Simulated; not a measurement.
This run works on a generated trial structure, not on a known crystal.

Input and command of a plane-wave DFT calculation:

```yaml
crystal:
  lattice:
    - [2.73257033, 0.0, 0.0]
    - [0.0, 4.63327909, 0.0]
    - [0.0, 0.0, 14.0]
  atoms:
    - { symbol: Ni, position: [0.0, 0.0, 0.5], spin: 2.0 }
    - { symbol: O, position: [0.0, 0.61328298, 0.5] }
    - { symbol: O, position: [0.0, 0.38671702, 0.5] }
  periodic: [true, true, false]
basis:
  ecutwfc: 420
kpoints:
  mp_grid: { grid: [6, 4, 1] }
hamiltonian:
  xc: pbe
scf:
  occupations: { method: gaussian, width: 0.1 }
  lower_state_search: "off"
output:
  forces: true
  stress: true
  eigenvalues: true
  populations: true
magnetization:
  spin_polarized: true
relax:
  adjacent_minimum: "off"
  f_tol: 0.04
  max_steps: 70
  cell: { stress_2d_tol: 0.16 }
```

```bash
dft run input.yaml --threads 1 --pin off --max-ram 2560MiB --backend cpu --events-out ev --progress --plain --runs-dir out
```

Processor: Intel(R) Xeon(R) Platinum 8259CL CPU @ 2.50GHz (Skylake/Cascade Lake), 1 thread, on a host shared with other jobs.

Q: How long does it run, and how much memory does it take?

A: About 3.6 min, peak memory 0.68 GiB. It solves 20 bands at 12 k points (after reduction by symmetry) with about 6967 plane waves (on the last cell), in 145 SCF iterations over 15 ionic steps.
